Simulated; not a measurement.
Computed with an electronic-structure code, DFT PBE, scalar-relativistic, plane waves, PAW. All cells share a 420 eV cutoff and Γ-centred k meshes spaced at most about 0.3 Å⁻¹ (about 0.25 or finer for metals, 2π included). No spin polarisation.

These are static total energies at zero pressure.

Two forms of TaAl5 were relaxed alike.

A.

```
CELL_PARAMETERS angstrom
0.00000 3.64318 3.64318
3.64318 0.00000 3.64318
3.64318 3.64318 0.00000
ATOMIC_POSITIONS crystal
Ta 0.00000 0.00000 0.00000
Al 0.37492 0.87525 0.37492
Al 0.37492 0.37492 0.87525
Al 0.37492 0.37492 0.37492
Al 0.87525 0.37492 0.37492
Al 0.75000 0.75000 0.75000
```

B.

```
CELL_PARAMETERS angstrom
6.31038 0.00000 0.00000
0.00000 6.31038 0.00000
0.00000 0.00000 5.16522
ATOMIC_POSITIONS crystal
Ta 0.00000 0.00000 0.50000
Al 0.71649 0.71649 0.50000
Al 0.28351 0.28351 0.50000
Al 0.28351 0.71649 0.50000
Al 0.71649 0.28351 0.50000
Al 0.00000 0.00000 0.00000
```

Question: Which would you expect to be lower, and how large is the difference?

Answer: A is lower, by 1.18 eV/atom. A has space group F-43m (No. 216), 16.1 Å³/atom and no gap on its mesh; B has space group P4/mmm (No. 123), 34.3 Å³/atom and no gap. Counting all near atoms (those within 1.25 times the shortest distance at each site; a plus sign parts nearer from farther groups; a slash parts the counts of unlike sites), A has Ta 16, Al 6+6/16 and B has Ta 6, Al 2/3. The denser one is the lower, and pressure would at first widen the difference. In A, around Ta lie 16 Al at 3.02–3.16 Å; around Al on a site of symmetry 3m lie 6 Al at 2.57–2.58 Å, 3 Ta at 3.02 Å and 3 Al at 3.02 Å; Al on a site of symmetry -43m has 12 Al at 3.02 Å and 4 Ta at 3.16 Å. In B, Ta is surrounded by 6 Al at 2.53–2.58 Å; around Al on a site of symmetry m2m lie 1 Ta at 2.53 Å and 2 Al at 2.73 Å; Al on a site of symmetry 4/mmm has 2 Ta at 2.58 Å. Both come from invented guesses.

Spin–orbit coupling, which can matter for Ta, is left out. Cells relaxed within their symmetry can be saddle points.
